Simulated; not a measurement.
Two states of NiO

```
Ni O
1.0
     4.18597    2.09299    2.09299
     2.09299    4.18597    2.09299
     2.09299    2.09299    4.18597
Ni O
2 2
Cartesian
  0.0000 0.0000 0.0000
  4.1860 4.1860 4.1860
  2.0930 2.0930 2.0930
  6.2790 6.2790 6.2790
```

Method: PBE, with U_eff = 6.75 eV on Ni d (all-electron-ortho-atomic projectors); PAW, plane waves to 420 eV, 7×7×7 Γ-centred mesh, gaussian occupations (width 0.0604 eV), atoms fixed.

State A: Ni1 up, Ni2 down (collinear spin). State B: Ni1 up, Ni2 up (collinear spin).

Which state is lower, and how do they differ?

State A is lower by 44.6 meV an atom at zero smearing.

| state | free energy (meV/atom) | largest moment in a small sphere (μB) | net moment (μB/cell) | gap on mesh (eV) | pressure (GPa) | largest force (eV/Å) |
| --- | --- | --- | --- | --- | --- | --- |
| A | 0.0 | 1.68 | 0.00 | 3.13 | 10.0 | 0.00 |
| B | 44.6 | 1.73 | 4.00 | 2.28 | 12.5 | 0.00 |

Origin: a known structure type with other elements, at an estimated volume, so it need not be a known compound. Caveats: gaps of Fe, Co and Ni magnets come out low on these datasets; an odd or shifted mesh can miss the band edges, so this level's true gap may be smaller; atoms or cell far from equilibrium.

Run times: of two timed runs behind this (inputs of 4 atoms), the shorter took 29 s of wall time and the longer 31 s, on one thread (processor not recorded). The program was a development build.
